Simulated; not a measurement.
# GdIn3 (AuCu3 type): a single-point run

Wanted: a converged single-point run for GdIn3 (AuCu3 type), and a check of what comes out. The structure is shown as the input types it.

Program: an electronic-structure code. Level of theory: DFT PBE, scalar-relativistic, plane waves, PAW. These are calculated values, not measurements.

1 further run of the same task is left out (it didn't finish). Runs told in other sessions of the task aren't counted.

### Step 1. Starting point

The structure is cubic, space group Pm-3m (No. 221). Conventional cell: a = 4.674 Å, b = 4.674 Å, c = 4.674 Å, α = 90.00°, β = 90.00°, γ = 90.00°. Around Gd (site symmetry m-3m) lie 12 In at 3.31 Å. In (site symmetry 4/mmm) is surrounded by 8 In at 3.31 Å and 4 Gd at 3.31 Å.

Coordinates:

```
CELL_PARAMETERS angstrom
4.67403 0.00000 0.00000
0.00000 4.67403 4.67403
0.00000 0.00000 9.34805
ATOMIC_POSITIONS crystal
Gd 0.00000 0.00000 0.00000
In 0.00000 0.50000 0.00000
In 0.50000 0.50000 0.75000
In 0.50000 0.00000 0.25000
Gd 0.00000 0.00000 0.50000
In 0.00000 0.50000 0.50000
In 0.50000 0.50000 0.25000
In 0.50000 0.00000 0.75000
```

### Step 2. Input and run

The input, input.yaml:

```yaml
crystal:
  lattice:
    - [4.6740255348, 0.0, 0.0]
    - [0.0, 4.6740255349, 4.6740255348]
    - [0.0, 1.0e-10, 9.3480510697]
  atoms:
    - { symbol: Gd, position: [0.0, 0.0, 0.0], spin: 7.0 }
    - { symbol: In, position: [0.0, 0.5, 0.0] }
    - { symbol: In, position: [0.5, 0.5, 0.75] }
    - { symbol: In, position: [0.5, 0.0, 0.25] }
    - { symbol: Gd, position: [0.0, 0.0, 0.5], spin: -7.0 }
    - { symbol: In, position: [0.0, 0.5, 0.5] }
    - { symbol: In, position: [0.5, 0.5, 0.25] }
    - { symbol: In, position: [0.5, 0.0, 0.75] }
basis:
  ecutwfc: 420
  ecutrho_ratio: 4
kpoints:
  mp_grid: { grid: [1, 1, 1] }
hamiltonian:
  xc: pbe
scf:
  occupations: { method: gaussian, width: 0.05 }
  max_iter: 100
output:
  forces: true
  stress: true
magnetization:
  spin_polarized: true
```

The run is started by

```console
> dft run input.yaml --threads 2 --pin off --max-ram 2662MiB --backend cpu --events-out ev --progress --plain --runs-dir out
```

Q: Will this input give a usable result? If not, why, and what should change?

The program finished normally, with warnings (stability check not made). That alone doesn't make the input a sound one.

The suspect setting: kpoints.mp_grid.grid is [1, 1, 1]. Band dispersion is ignored when only one k-point is used.

To check: set kpoints.mp_grid.grid to [8, 8, 4].

Timing: of two timed runs behind this (inputs of 8 atoms), the shorter took 1.9 s of wall time and the longer 4.4 min, on 2 threads of Arm Neoverse V2. The hosts were shared with other jobs. The program was a development build.
